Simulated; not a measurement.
Level of theory: DFT PBE, scalar-relativistic, plane waves, PAW. Each cell gets a short relaxation within its symmetry: 420 eV, a coarse mesh through Γ, smearing of 0.2 eV, at most 16 steps to 0.08 eV/Å and 0.8 GPa. No spin polarisation. Energies are free energies per atom, good to about 0.1 eV/atom between metallic cells, end volumes are rough, and groups of ends are read at 0.1 Å.

Two trial cells of YbB6, not yet relaxed:

Cell 1.

```xyz
7
Lattice="2.5811 1.4902 3.0795 -2.5811 1.4902 3.0795 0.0000 -2.9803 3.0795" Properties=species:S:1:pos:R:3 pbc="T T T"
Yb    0.0000    0.0000    0.4824
B    -0.6718    1.2733    4.5407
B    -0.7669   -1.2184    4.5407
B     1.4386   -0.0549    4.5407
B    -1.4386   -0.0549    4.5407
B     0.6718    1.2733    4.5407
B     0.7669   -1.2184    4.5407
```

Cell 2.

```xyz
7
Lattice="4.0102 0.0000 0.0000 0.0000 4.0102 0.0000 0.0000 0.0000 4.0102" Properties=species:S:1:pos:R:3 pbc="T T T"
Yb    2.0051    2.0051    2.0051
B     0.0000    0.0000    1.1998
B     0.0000    0.0000    2.8103
B     1.1998    0.0000    0.0000
B     2.8103    0.0000    0.0000
B     0.0000    1.1998    0.0000
B     0.0000    2.8103    0.0000
```

Problem. Compare their energies before and after the relaxation.

Solution. As given, cell 2 is lower by 2.11 eV/atom. Relaxed, cell 2 is lower by 0.82 eV/atom, so the order holds. Cell 1 goes from R3m at 10.2 Å³/atom to R-3m at 13.5 Å³/atom and gains 1.32 eV/atom. Cell 2 goes from Pm-3m at 9.2 Å³/atom to Pm-3m at 10.0 Å³/atom and gains 0.04 eV/atom. The closest pair in cell 1 goes from B–B at 1.34 Å to B–B at 1.69 Å. The closest pair in cell 2 goes from B–B at 1.61 Å to B–B at 1.65 Å. At the end: counting B atoms around Yb (those within 1.25 times the shortest such distance or 1.15 times the sum of covalent radii), cell 1 has Yb 12 and cell 2 has Yb 24. Cell 1 holds B–B nets (shortest 1.69 Å); cell 2 holds B–B bonds in all directions (shortest 1.65 Å).

The 4f shell of Yb is treated without a Hubbard U.

Cost: of two of the runs behind this (PBE cell relaxation; inputs of 7 atoms), the shorter took 17 s of wall time and the longer 2.2 min, on one thread of Arm Neoverse N1. Launch command: `dft run input.yaml --threads 1 --pin off --max-ram 2560MiB --backend cpu --events-out ev --progress --plain --runs-dir out`. The hosts were shared with other jobs. The program was a development build.
